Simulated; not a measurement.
**Ni started on a Si site in α-quartz SiO2, 72 atoms, charge −1**

All numbers come from an electronic-structure code (PAW, plane waves, no spin–orbit coupling) at the single k point (¼, ¼, ¼) without its symmetry partners. The atoms were relaxed with PBEsol in a fixed cell; other functionals are single points on those atoms unless said otherwise. The valence top and gap of the host come from its small cell on a dense mesh, with the band extrema sought between the mesh points, lined up by the mean potential, PBEsol gap 5.72 eV, HSE06 gap 7.67 eV. The charge correction uses an assumed dielectric constant of 4.5.

Relaxed structure:

```
Si Ni O
1.0
     9.90164    0.00000    0.00000
    -4.95082    8.57507    0.00000
     0.00000    0.00000   10.88588
Si Ni O
23 1 48
Cartesian
  2.3433 0.0347 1.8601
  2.2629 0.0385 7.2952
  -0.1787 4.2692 1.8291
  -0.1881 4.3750 7.2294
  2.2931 8.5487 1.8264
  2.3372 8.5700 7.2622
  4.8356 4.2645 1.7953
  4.8332 4.2245 7.2240
  -1.1025 1.9817 3.5969
  -1.1465 2.0486 9.0314
  6.2501 6.3121 3.6297
  6.2510 6.2631 9.0649
  3.8778 2.0292 3.6624
  3.7814 1.9828 9.0632
  1.2379 6.3010 3.6681
  1.2710 6.3201 9.0969
  1.3190 2.2902 0.0025
  -1.1869 6.5658 0.0267
  -1.2306 6.6247 5.4946
  6.2745 2.2578 10.8652
  6.3474 2.2477 5.3984
  3.7653 6.5277 0.0030
  3.7553 6.5085 5.4457
  1.3497 2.3428 5.4462
  1.4097 1.1522 1.1530
  1.2575 1.1951 6.8474
  -1.1086 5.4211 1.1702
  -1.1902 5.5729 6.7327
  6.3314 1.1160 1.1294
  6.3518 1.1173 6.5704
  3.8634 5.3914 1.1545
  3.8816 5.3712 6.5917
  3.2936 0.6473 3.0165
  3.2776 0.5626 8.4751
  0.7200 4.9171 3.0112
  0.7188 4.9439 8.4697
  8.1635 0.6095 2.9866
  8.2353 0.6464 8.4052
  5.7715 4.9235 2.9454
  5.7461 4.8651 8.4149
  3.0689 2.6029 4.9135
  2.7715 2.5399 10.2124
  0.2339 6.8450 4.8229
  0.2736 6.8414 10.2674
  7.8441 2.4862 4.8270
  7.7239 2.5190 10.1995
  5.1949 6.7754 4.7635
  5.2145 6.7707 10.2129
  0.4021 1.6894 4.0441
  0.2889 1.8002 9.7372
  -2.2113 6.0641 4.3217
  -2.2057 6.0450 9.7639
  5.4155 1.7584 4.1601
  5.2440 1.7533 9.7217
  2.7074 6.0498 4.2991
  2.7317 6.0395 9.7399
  -1.1572 3.1242 2.4187
  -1.0931 3.1785 7.8755
  -3.5610 7.4573 2.4857
  -3.5582 7.3758 7.9032
  3.9188 3.0985 2.4217
  3.8932 3.0837 7.8799
  1.3353 7.4129 2.4780
  1.3755 7.4605 7.9474
  0.8079 3.6719 0.6800
  0.7112 3.9610 5.9769
  -1.6825 7.9523 0.6934
  -1.7717 8.0407 6.0655
  5.7844 3.6615 0.6237
  5.8075 3.6264 6.0704
  3.2486 7.9045 0.6767
  3.2661 7.8884 6.1279
```

Chemical potentials μ are those of reference phases of the elements at zero temperature by the same functional (the usual solids, diamond for C, grey Sn, and the molecules H2, N2, O2, F2, Cl2, Br2 and S8).

| functional | E(defect) − E(host) − Σ nμ + q·E_VBM (eV) | monopole (eV) | alignment (eV) | formation energy at E_F = VBM (eV) | moment (μB) | wall time, shared host |
| --- | --- | --- | --- | --- | --- | --- |
| PBEsol | 10.62 | 0.47 | -0.09 | 11.00 | 3.0 | 31 s on NVIDIA H100 (relaxation) |
| HSE06 | 10.68 | 0.47 | -0.10 | 11.05 | 3.0 | 89 s on NVIDIA H100 |

HSE06 one-electron levels near the gap (the ten most localised at most), from the host's valence top, not corrected for the charge's images:

| level (eV) | spin | filling | atoms sharing it | element of the atom with most weight |
| --- | --- | --- | --- | --- |
| 0.30 | down | 1.00 | 6.9 | O |
| 0.46 | up | 1.00 | 7.6 | O |
| 0.48 | up | 1.00 | 7.2 | O |
| 0.64 | down | 1.00 | 6.0 | O |
| 0.68 | down | 1.00 | 7.2 | Ni |
| 0.76 | up | 1.00 | 7.2 | O |
| 0.99 | down | 1.00 | 6.4 | O |
| 4.96 | down | 0.00 | 1.9 | Ni |
| 4.98 | down | 0.00 | 2.1 | Ni |
| 5.05 | down | 0.00 | 1.9 | Ni |

All elements are taken at their own reference at once; growth conditions shift these energies, within the limits that competing phases set.

One k point and a cell of this size can leave errors of several tenths of an eV in such numbers.

The moment of 3.0 μB and the three empty, Ni-centred spin-down levels at 4.96 to 5.05 eV fit high-spin trivalent nickel in a tetrahedral oxygen cage, with a filled e shell and a half-filled t2 shell. For d7 in a tetrahedral field this filling is expected whether the field is weak or strong, with Hund's exchange keeping the three t2 electrons parallel. The arrangement is also orbitally non-degenerate, so there is no first-order Jahn–Teller drive, in keeping with the small splitting of the empty t2 set.

The filled gap levels are spread over several atoms and mostly led by oxygen, which suggests strong mixing of Ni 3d with O 2p, as expected for nickel in a high oxidation state. The extra electron is therefore probably shared with the ligands rather than held in a purely ionic d shell.

The large formation energy at the valence top reflects the loss of strong Si–O bonds, which Ni–O bonds only partly replace. For this acceptor state the cost falls as the Fermi level rises. With no other charge state computed, the empty levels cannot be read as charge-transition levels.
